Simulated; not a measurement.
## Mg5NiSe6 (R-3) at 2 levels of theory

One geometry, relaxed with PBE; plane waves with PAW potentials, scalar-relativistic. Collinear spin, ending at 2.0 μB a primitive cell. Gaps are the least over mesh and band path; pressure is positive in compression.

```yaml
crystal:
  lattice:
    - [3.32493, 1.91965, 6.34196]
    - [-3.32493, 1.91965, 6.34196]
    - [0.00000, -3.83930, 6.34196]
  atoms:
    - { symbol: Mg, position: [0.33402, 0.33402, 0.33402] }
    - { symbol: Mg, position: [0.66598, 0.66598, 0.66598] }
    - { symbol: Mg, position: [0.00000, 0.00000, 0.00000] }
    - { symbol: Mg, position: [0.83303, 0.83303, 0.83303] }
    - { symbol: Mg, position: [0.16697, 0.16697, 0.16697] }
    - { symbol: Ni, position: [0.50000, 0.50000, 0.50000] }
    - { symbol: Se, position: [0.41784, 0.09548, 0.74417] }
    - { symbol: Se, position: [0.74417, 0.41784, 0.09548] }
    - { symbol: Se, position: [0.09548, 0.74417, 0.41784] }
    - { symbol: Se, position: [0.25583, 0.58216, 0.90452] }
    - { symbol: Se, position: [0.58216, 0.90452, 0.25583] }
    - { symbol: Se, position: [0.90452, 0.25583, 0.58216] }
```

| level | cutoff (eV) | k mesh | gap (eV) | pressure (GPa) | largest moment (μB) |
| --- | --- | --- | --- | --- | --- |
| PBE | 420 | 6×6×6 | 0.56 | 0.0 | 1.28 |

Problem. What comes out on the same cell with r2SCAN?

Solution.
```
 level  cutoff (eV)  k mesh  gap (eV)  pressure (GPa)  largest moment (μB)
r2SCAN          500   6×6×6      1.34            -1.1                 1.45
```

The state reached may not be the lowest one. Moments started parallel, and an antiferromagnetic order may lie lower.

The structure comes from a generated guess; another structure or a mixture of phases may lie lower.

Timing: 3 of the runs behind this (inputs of 12 atoms) took 2.3 to 4.9 min of wall time each, on 4 threads of Intel Xeon at 2.7 GHz. For example: PBE cell relaxation, 2.3 min; r2SCAN single point, 4.9 min. Launch command: `dft run input.yaml --threads 4 --pin off --max-ram 8192MiB --backend cpu --events-out ev --progress --plain --runs-dir out`. The times give a sense of scale, and aren't a controlled comparison. The hosts were shared, and the program was a development build.
